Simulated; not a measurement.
AgRhF₄: a bulk modulus from differences

The cell was found from a structure generator's guess, not taken from experiment.

Method: DFT PBE, scalar-relativistic, plane waves, PAW. The final run on the 6-atom cell used 420 eV, a Γ-centred 6×6×8 mesh, 0.02 eV smearing and no spin polarisation.

Space group Cmmm (No. 65). a = 7.520 Å, b = 7.981 Å, c = 3.159 Å, α = 90.00°, β = 90.00°, γ = 90.00°
```json
{"atom": "Ag", "site": "2d", "symmetry": "mmm", "x": "0.0000", "y": "0.0000", "z": "0.5000"}
{"atom": "Rh", "site": "2b", "symmetry": "mmm", "x": "0.5000", "y": "0.0000", "z": "0.0000"}
{"atom": "F", "site": "4g", "symmetry": "2mm", "x": "0.7657", "y": "0.0000", "z": "0.0000"}
{"atom": "F", "site": "4j", "symmetry": "m2m", "x": "0.5000", "y": "0.8397", "z": "0.5000"}
```

The cell was set to several volumes, with shape and atoms relaxed at each where symmetry leaves them free. Pressure is positive in compression, and energies count from the lowest row.

```tsv
row	V (Å³/atom)	P (GPa)	ΔE (meV/atom)	gap on mesh (eV)
1	13.903	7.31	33.1	0.61
2	14.377	4.51	16.0	0.63
3	14.851	?	?	?
4	15.325	0.94	1.3	0.68
5	15.799	0.01	0.0	0.71
6	16.273	-0.50	0.8	0.75
7	16.747	-0.74	2.6	0.79
8	17.379	-0.83	5.7	0.84
```

Problem. Find B = −V·ΔP/ΔV from rows 4 and 6 and from rows 1 and 2, and from the two its slope B′ and its value B0 at zero pressure.

Solution. Rows 4 and 6 give −(15.325 + 16.273)/2 × (-0.50 − (0.94))/(16.273 − 15.325) = 24.0 GPa at a mean pressure of 0.22 GPa. Rows 1 and 2 give −(13.903 + 14.377)/2 × (4.51 − (7.31))/(14.377 − 13.903) = 83.5 GPa at a mean pressure of 5.91 GPa. So B′ = (83.5 − 24.0)/(5.91 − (0.22)) = 10.46 and B0 = 24.0 − 10.46 × (0.22) = 21.7 GPa. A third-order Birch–Murnaghan fit to all the energies gives B0 = 23.1 GPa and B′ = 17.2.

Problem. Estimate the pressure and energy of row 3.

Solution. From row 5, V0 = 15.799 × (1 + (0.01)/21.7) = 15.806 Å³/atom. Murnaghan's form P = (B0/B′)·[(V0/V)^B′ − 1] gives (21.7/10.46) × [(15.806/14.851)^10.46 − 1] = 1.91 GPa; the computed pressure is 2.45 GPa, so the estimate is off by -0.54 GPa. The work of compression from row 4, with the mean of the two pressures, gives ΔE = 1.3 + (1.91 + 0.94)/2 × (15.325 − 14.851)/160.2 × 1000 = 5.5 meV/atom (1 eV/Å³ = 160.2 GPa); the computed value is 6.1 meV/atom.

Problem. Fit the gap against pressure through the other rows and estimate it at the computed pressure of row 3.

Solution. Over the 7 rows the mean pressure is 1.5286 GPa and the mean gap is 0.716 eV. The sums of products of deviations are S_xx = 59.79 and S_xy = -1.368, so the slope is -1.368/59.79 = -0.02288 (r = -0.86, rms misfit 0.04 eV). At 2.45 GPa the line gives 0.716 + (-0.02288) × (2.45 − 1.5286) = 0.69 eV. The computed value is 0.65 eV, so the line is off by +0.04 eV, no more than the largest miss among the fitted rows (0.07 eV). The rows follow a line poorly: the gap bends, or the lowest transition changes along the series.

Kohn–Sham gaps at this level usually fall short of measured ones. All volumes keep the k mesh of the relaxed cell. A later test with randomly moved atoms came back to the same energy, though modes that don't fit the test's cell weren't probed.

Wall time of the runs with 6 atoms in the input, where recorded: PBE fixed-volume relaxation (7 runs), 50 s to 1.8 min each; PBE cell relaxation (2 runs), 70 s to 2.7 min each. They ran on one thread of Arm Neoverse V1. Launch command: `dft run input.yaml --threads 1 --pin off --max-ram 2560MiB --backend cpu --events-out ev --progress --plain --runs-dir out`. This isn't a like-for-like benchmark. The hosts were shared, so the times are rough. The program was a development build.
